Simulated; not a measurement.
Level of theory: DFT PBE, scalar-relativistic, plane waves, PAW. Settings: cutoff 420 eV, Γ-centred meshes spaced at most about 0.3 Å⁻¹, and about 0.25 Å⁻¹ or finer for metals (2π included), Gaussian smearing. No spin polarisation.

Each guess is relaxed in cell and atoms at zero pressure, on a coarse mesh first where it starts far from rest and then on a converged one. The steps can't lower the symmetry of the start, but it can rise. Energies are static (0 K, no zero-point motion).

Two unrelaxed guesses for InGa5N6:

A.

```xyz
12
Lattice="3.4875 0.0000 0.0000 -1.7438 3.0203 0.0000 0.0000 0.0000 17.0853" Properties=species:S:1:pos:R:3 pbc="T T T"
In    0.0000    0.0000    8.5426
Ga    0.0000    2.0135   14.2377
Ga    1.7438    1.0067   11.3902
Ga    0.0000    2.0135    5.6950
Ga    1.7438    1.0067    2.8476
Ga    0.0000    0.0000    0.0000
N     1.7438    1.0067   15.6616
N     0.0000    0.0000   12.8140
N     0.0000    2.0135    9.9664
N     1.7438    1.0067    7.1189
N     0.0000    0.0000    4.2713
N     0.0000    2.0135    1.4237
```

B.

```xyz
12
Lattice="2.4661 -7.3981 0.0000 2.4661 7.3981 0.0000 0.0000 0.0000 4.9321" Properties=species:S:1:pos:R:3 pbc="T T T"
In    2.4661    0.0000    2.4660
Ga    0.0000    0.0000    0.0000
Ga    2.4661    4.9320    2.4660
Ga    2.4661    2.4661    0.0000
Ga    2.4661   -2.4661    0.0000
Ga    2.4661   -4.9320    2.4660
N     2.4661   -4.9320    0.0000
N     2.4661    2.4661    2.4660
N     2.4661    0.0000    0.0000
N     2.4661   -2.4661    2.4660
N     0.0000    0.0000    2.4660
N     2.4661    4.9320    0.0000
```

Task: Do they relax into the same structure? If not, which is lower?

Result: No. A ends lower, by 20 meV/atom. A: P-3m1 at 15.0 Å³/atom → P-3m1 at 10.3 Å³/atom; B: Cmmm at 15.0 Å³/atom → Cmmm at 10.4 Å³/atom. Counting N atoms around Ga and In (those within 1.25 times the shortest such distance or 1.15 times the sum of covalent radii, 1.27 where that leaves under three), the end of A and the end of B both have In 6, Ga 6. End of A. Conventional cell: a = 3.070 Å, c = 15.091 Å. Around In lie 6 N at 2.29 Å; Ga on a site of symmetry 3m has 6 N at 2.15–2.16 Å; N on its first site has 6 Ga at 2.15–2.16 Å; 4 more sites not described. End of B. Conventional cell: a = 4.375 Å, b = 13.003 Å, c = 4.373 Å. In is surrounded by 6 N at 2.19–2.28 Å; Ga on a site of symmetry mmm has 6 N at 2.15–2.19 Å; N on a site of symmetry m2m is surrounded by 6 Ga at 2.14–2.19 Å; 5 more sites not described.

Ends held by symmetry can be saddle points. Even the lowest of the cells shown lies +0.12 eV/atom against the elements. The k mesh leaves some 4 meV/atom of noise in the energy of each metallic cell. Some candidate types were left out of the draw beforehand, so a known form may be missing.
